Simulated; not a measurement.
# Energy ranking of Lu3Sc2O structures

Method: DFT PBE, scalar-relativistic, plane waves, PAW. All cells share a 420 eV cutoff and Γ-centred k meshes spaced at most about 0.3 Å⁻¹ (about 0.25 or finer for metals, 2π included). Spin is collinear in cells that carry moments; the others ran without spin or lost their moments.

The zero of energy is the elements' standard structures at the same level (O₂ as a molecule); no fitted shifts are applied.

These are static total energies at zero pressure. Larger cells and other orderings weren't all tried, so the list isn't exhaustive. A magnetic state wasn't ruled out in cells without spin, among them P4/mmm, I4/mmm, P-6m2. Another magnetic order may lie lower.

Invented guesses were relaxed alike, and ends that match in structure, energy and magnetic state were merged. ΔE counts from the first row. Coordination counts Lu or Sc atoms around O (for each partner element, those within 1.25 times its shortest distance or 1.15 times the sum of covalent radii, where it is the nearest in units of that sum or under 1.3; a plus sign parts groups by distance over the sum of covalent radii; the shortest distance is added where it exceeds 1.18 times the sum of covalent radii). The ends were matched against large subsets of the Crystallography Open Database and the Materials Project, so a missing match doesn't prove that a structure is unreported.

```csv
#,reached from,type and space group,atoms,Å³/atom,coordination,ΔE (meV/atom),gap on mesh (eV),moments,in databases
1,MgSc3Ru2 type (P4/mmm),P4/mmm (No. 123),6,21.9,O 8,0,0.00,none,no match
2,random cell,I4/mmm (No. 139),6,25.2,O 2+4,339,0.00,none,no match
3,Sr2AlGa3 type (P-6m2),P-6m2 (No. 187),6,23.6,O 5,580,0.00,none,no match
4,random cell,P6/mmm (No. 191),6,35.5,O 2+6,956,0.00,"parallel, 0.4 μB",no match
5,GdCo3B2 type (P6/mmm),P6/mmm (No. 191),6,29.7,O 6 from 3.5 Å,1432,0.00,"opposed, unequal moments (Sc +0.4, O -0.4 μB)",no match
```

The lowest: Space group P4/mmm (No. 123), tetragonal, a = 3.146 Å, c = 13.295 Å. Lu on a site of symmetry 4/mmm has 4 Lu at 3.15 Å and 8 Sc at 3.39 Å; Lu on a site of symmetry 4mm is surrounded by 4 O at 2.72 Å, 5 Lu at 3.11–3.15 Å and 4 Sc at 3.37 Å; around Sc lie 4 Sc at 3.15 Å and 8 Lu at 3.37–3.39 Å; around O lie 8 Lu at 2.72 Å and 4 O at 3.15 Å. Its energy over the elements is −0.50 eV/atom. It lies below the elements, which doesn't yet make it stable against other compounds or structures. An observed structure of this formula, if there is one, may be missing.

```
CELL_PARAMETERS angstrom
3.14621 0.00000 0.00000
0.00000 3.14621 0.00000
0.00000 0.00000 13.29501
ATOMIC_POSITIONS crystal
Lu 0.00000 0.00000 0.00000
Lu 0.00000 0.00000 0.61714
Lu 0.00000 0.00000 0.38286
Sc 0.50000 0.50000 0.80784
Sc 0.50000 0.50000 0.19216
O 0.50000 0.50000 0.50000
```

The second: Space group I4/mmm (No. 139), tetragonal, a = 5.573 Å, c = 9.751 Å. Around Lu on a site of symmetry mmm lie 2 Lu at 2.79 Å, 2 O at 2.79 Å, 4 Sc at 3.44 Å and 4 Lu at 3.94 Å; Lu on a site of symmetry 4/mmm is surrounded by 4 Lu at 2.79 Å and 2 Sc at 2.87 Å; Sc has 1 O at 2.01 Å, 1 Lu at 2.87 Å and 4 Lu at 3.44 Å; O is surrounded by 2 Sc at 2.01 Å and 4 Lu at 2.79 Å. Counting Lu or Sc atoms around O, the first has O 8 and the second has O 2+4. Cells relaxed within their symmetry can be saddle points.

```cif
data_structure
_symmetry_space_group_name_H-M 'I4/mmm'
_symmetry_Int_Tables_number 139
_cell_length_a 5.5727
_cell_length_b 5.5727
_cell_length_c 9.7507
_cell_angle_alpha 90.000
_cell_angle_beta 90.000
_cell_angle_gamma 90.000
_cell_volume 302.81
loop_
_atom_site_label
_atom_site_type_symbol
_atom_site_symmetry_multiplicity
_atom_site_Wyckoff_symbol
_atom_site_fract_x
_atom_site_fract_y
_atom_site_fract_z
_atom_site_occupancy
Lu1 Lu 4 c 0.00000 0.50000 0.00000 1
Lu2 Lu 2 a 0.00000 0.00000 0.00000 1
Sc1 Sc 4 e 0.50000 0.50000 0.20612 1
O1 O 2 b 0.50000 0.50000 0.00000 1
```

Some candidate types were left out of the draw beforehand, so a known form may be missing.
